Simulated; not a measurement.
# SnS: the cost of one run

Method: reference: DFT, HSE06, plane waves, PAW.

4 further runs of the same task are left out: 1 for a known fault of the program, 3 that didn't finish.

## 1. The structure to begin with

The structure is cubic, space group F-43m (No. 216). Conventional cell: a = 6.480 Å, b = 6.480 Å, c = 6.480 Å, α = 90.00°, β = 90.00°, γ = 90.00°. Around Sn (site symmetry -43m) lie 4 S at 2.81 Å. S (site symmetry -43m) is surrounded by 4 Sn at 2.81 Å.

Coordinates:

```cif
data_structure
_symmetry_space_group_name_H-M 'P 1'
_symmetry_Int_Tables_number 1
_cell_length_a 4.5822
_cell_length_b 4.5822
_cell_length_c 4.5822
_cell_angle_alpha 60.000
_cell_angle_beta 60.000
_cell_angle_gamma 60.000
_cell_volume 68.03
loop_
_atom_site_label
_atom_site_type_symbol
_atom_site_fract_x
_atom_site_fract_y
_atom_site_fract_z
_atom_site_occupancy
Sn1 Sn 0.00000 0.00000 0.00000 1
S1 S 0.25000 0.25000 0.25000 1
```

## 2. The reference run

Contents of input.yaml:

```yaml
crystal:
  lattice:
    - [0.0, 3.240125572, 3.240125572]
    - [3.240125572, 0.0, 3.240125572]
    - [3.240125572, 3.240125572, 0.0]
  atoms:
    - { symbol: Sn, position: [0.0, 0.0, 0.0] }
    - { symbol: S, position: [0.25, 0.25, 0.25] }
kpoints:
  mp_grid: { grid: [4, 4, 4] }
hamiltonian:
  xc: hse06
scf:
  occupations: { method: fixed }
  n_extra_bands: 4
output:
  forces: true
  stress: true
  eigenvalues: true
  write_density: true
  write_potential: true
  elf: true
  volumetric_format: npy
```

Command:

```bash
dft run input.yaml --threads 4 --pin off --max-ram 3686MiB --backend cpu --events-out ev --progress --plain --runs-dir out
```

Q: Estimate wall time and peak memory on 4 threads of an x86-64 CPU, shared host.

About 16 s, with a peak of 0.81 GiB.
